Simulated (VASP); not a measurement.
## CsRe: changing the functional

It takes space group F-43m (No. 216, cubic). Conventional cell: a = 6.845 Å, b = 6.845 Å, c = 6.845 Å, α = 90.00°, β = 90.00°, γ = 90.00°. Cs (site symmetry -43m) is surrounded by 4 Re at 2.96 Å. Re (site symmetry -43m) has 4 Cs at 2.96 Å as nearest neighbours.

The cell comes from a database or a generator and needn't be the stable form of this composition.

Kept alike: task band structure; k mesh 7 × 7 × 7; occupations fermi-dirac, width 0.05 eV; no spin polarisation. Program: VASP, PAW files Cs_sv, Re, 520 eV. The mesh is that of the run's cell of 2 atoms. No spin-orbit coupling.

```csv
functional,pressure (GPa)
AM05,-2.44
BLYP,2.19
LDA,-4.00
PBE,-0.82
PBEsol,-2.96
PW91,-0.92
RPBE,0.50
SCAN,-0.81
TPSS,-1.34
r2SCAN,-1.28
revPBE,0.14
```

Pressure is positive in compression; the values hold the error of the finite cutoff, so their zero can differ a little from the energy's minimum. For a metal such a mesh leaves the last digits unconverged. Runs of this series that gave no sound value for these columns are left out. Potentials were made for PBE (AM05, BLYP, PBE, PBEsol, PW91, RPBE, SCAN, TPSS, r2SCAN, revPBE); LDA (LDA).

Task: What does the functional change here?

Result: The pressure runs from -4.00 (LDA) to 2.19 GPa (BLYP). From PBE: AM05 -1.62; BLYP +3.01; LDA -3.18; PBEsol -2.14; PW91 -0.10; RPBE +1.32; SCAN +0.01; TPSS -0.52; r2SCAN -0.46; revPBE +0.96. A positive pressure means that the functional's own cell is larger than the one given, a negative one that it is smaller.

Run times: 11 timed runs behind this (inputs of 2 atoms) needed 68 s to 6.7 min of wall time each (median 96 s), on one MPI rank of Intel Xeon Platinum 8259CL (Skylake/Cascade Lake). Among them: LDA band structure, 68 s; PBE band structure, 82 s; revPBE band structure, 91 s; RPBE band structure, 96 s; TPSS band structure, 5.9 min; SCAN band structure, 6.7 min. Launch command: `mpirun -np 1 vasp_std > vasp.out`. This isn't a like-for-like benchmark. The hosts were shared with other jobs.
